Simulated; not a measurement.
# Structure search for TiTeW3

These are results of DFT PBE, scalar-relativistic, plane waves, PAW, not measurements. Settings: cutoff 420 eV, Γ-centred meshes spaced at most about 0.3 Å⁻¹, and about 0.25 Å⁻¹ or finer for metals (2π included), Gaussian smearing. Spin is collinear in cells that carry moments; the others ran without spin or lost their moments.

Formation energies are uncorrected and refer to the elements' standard structures at the same level.

All energies are static (0 K, no zero-point motion). Only the structures computed here compete, so a lower one can exist. Spin–orbit coupling, which can matter for Te and W, is left out. The reference form of Te is held partly by dispersion forces, which this level lacks. Another magnetic order may lie lower.

Invented guesses were relaxed alike, and ends that match in structure, energy and magnetic state were merged. ΔE counts from the first row. Coordination counts Ti or W atoms around Te (for each partner element, those within 1.25 times its shortest distance or 1.15 times the sum of covalent radii, where it is the nearest in units of that sum or under 1.3; a plus sign parts groups by distance over the sum of covalent radii). The ends were matched against large subsets of the Crystallography Open Database and the Materials Project, so a missing match doesn't prove that a structure is unreported.

```json
{"#": "1", "reached from": "random cell", "type and space group": "P6/mmm (No. 191)", "atoms": "5", "Å³/atom": "25.7", "coordination": "Te 2+12", "ΔE (meV/atom)": "0", "gap on mesh (eV)": "0.00", "moments": "none", "in databases": "no match"}
{"#": "2", "reached from": "Ca3BiP type (Pm-3m)", "type and space group": "antiperovskite, Pm-3m (No. 221)", "atoms": "5", "Å³/atom": "20.5", "coordination": "Te 12", "ΔE (meV/atom)": "321", "gap on mesh (eV)": "0.00", "moments": "none", "in databases": "no match"}
{"#": "3", "reached from": "random cell", "type and space group": "P4/mmm (No. 123)", "atoms": "5", "Å³/atom": "20.5", "coordination": "Te 2+12", "ΔE (meV/atom)": "572", "gap on mesh (eV)": "0.00", "moments": "none", "in databases": "no match"}
{"#": "4", "reached from": "ScBIr3 type (Pm-3m)", "type and space group": "antiperovskite, Pm-3m (No. 221)", "atoms": "5", "Å³/atom": "22.8", "coordination": "Te 6", "ΔE (meV/atom)": "725", "gap on mesh (eV)": "0.00", "moments": "parallel, 0.6 μB", "in databases": "no match"}
```

The lowest: Space group P6/mmm (No. 191), hexagonal, a = 5.298 Å, c = 5.287 Å. Ti is surrounded by 2 Te at 2.64 Å and 6 W at 2.65 Å; Te has 2 Ti at 2.64 Å and 12 W at 3.74 Å; W is surrounded by 4 W at 2.65 Å and 2 Ti at 2.65 Å. Its energy over the elements is +1.63 eV/atom. The separate elements lie lower, so it is unstable against them. An observed structure of this formula, if there is one, may be missing.

```
Ti Te W
1.0
     5.29752    0.00000    0.00000
    -2.64876    4.58778    0.00000
     0.00000    0.00000    5.28750
Ti Te W
1 1 3
Direct
  0.00000 0.00000 0.00000
  0.00000 0.00000 0.50000
  0.50000 0.00000 0.00000
  0.00000 0.50000 0.00000
  0.50000 0.50000 0.00000
```

The second: Space group Pm-3m (No. 221), cubic, a = 4.684 Å. Around Ti lie 6 W at 2.34 Å; around Te lie 12 W at 3.31 Å; around W lie 2 Ti at 2.34 Å, 4 Te at 3.31 Å and 8 W at 3.31 Å. Counting Ti or W atoms around Te, the first has Te 2+12 and the second has Te 12. Cells relaxed within their symmetry can be saddle points.

```
Ti Te W
1.0
     4.68372    0.00000    0.00000
     0.00000    4.68372    0.00000
     0.00000    0.00000    4.68372
Ti Te W
1 1 3
Direct
  0.50000 0.50000 0.50000
  0.00000 0.00000 0.00000
  0.00000 0.50000 0.50000
  0.50000 0.00000 0.50000
  0.50000 0.50000 0.00000
```

Some candidate types were left out of the draw beforehand, so a known form may be missing.
